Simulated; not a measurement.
Computed with an electronic-structure code, DFT PBE, scalar-relativistic, plane waves, PAW. All cells share a 420 eV cutoff and Γ-centred k meshes spaced at most about 0.3 Å⁻¹ (about 0.25 or finer for metals, 2π included). No spin polarisation.

Each guess is relaxed in cell and atoms at zero pressure, on a coarse mesh first where it starts far from rest and then on a converged one. The steps can't lower the symmetry of the start, but it can rise. Energies are static (0 K, no zero-point motion).

Two unrelaxed guesses for Zr₃SiW:

A.

Space group R-3m:H (No. 166). a = 5.913 Å, b = 5.913 Å, c = 7.318 Å, α = 90.00°, β = 90.00°, γ = 120.00°
```csv
atom,site,symmetry,x,y,z
Zr,9e,.2/m,0.0000,0.5000,0.0000
Si,3a,-3m,0.0000,0.0000,0.0000
W,3b,-3m,0.3333,0.6667,0.1667
```

B.

Space group R-3m:H (No. 166). a = 4.828 Å, b = 4.828 Å, c = 12.624 Å, α = 90.00°, β = 90.00°, γ = 120.00°
```tsv
atom	site	symmetry	x	y	z
Zr	9d	.2/m	0.1667	0.3333	0.8333
Si	3a	-3m	0.0000	0.0000	0.0000
W	3b	-3m	0.6667	0.3333	0.8333
```

Question: Which guess leads to the lower structure, and by how much?

Answer: B ends lower, by 236 meV/atom. A: R-3m at 14.8 Å³/atom → R-3m at 25.4 Å³/atom; B: R-3m at 17.0 Å³/atom → Pm-3m (antiperovskite type) at 22.9 Å³/atom. Counting W or Zr atoms around Si (for each partner element, those within 1.25 times its shortest distance or 1.15 times the sum of covalent radii, where it is the nearest in units of that sum or under 1.3), the end of A and the end of B both have Si 6. End of A. Conventional cell: a = 6.271 Å, c = 11.175 Å. Zr is surrounded by 2 W at 2.60 Å, 4 Zr at 3.14 Å and 2 Si at 3.14 Å; Si is surrounded by 6 Zr at 3.14 Å; W has 6 Zr at 2.60 Å. End of B. Conventional cell: a = 4.858 Å. Zr has 2 Si at 2.43 Å, 4 W at 3.44 Å and 8 Zr at 3.44 Å; around Si lie 6 Zr at 2.43 Å; W is surrounded by 12 Zr at 3.44 Å.

Ends held by symmetry can be saddle points. Neither end is the lowest form computed: that has space group I4mm (No. 107) and lies 0.91 eV/atom below the better end. Even the lowest of the cells shown lies +0.69 eV/atom against the elements. These runs have no spin–orbit coupling, which can matter for W.

Some structure types and database cells were kept out of the candidates from the start, so a known form may be missing.
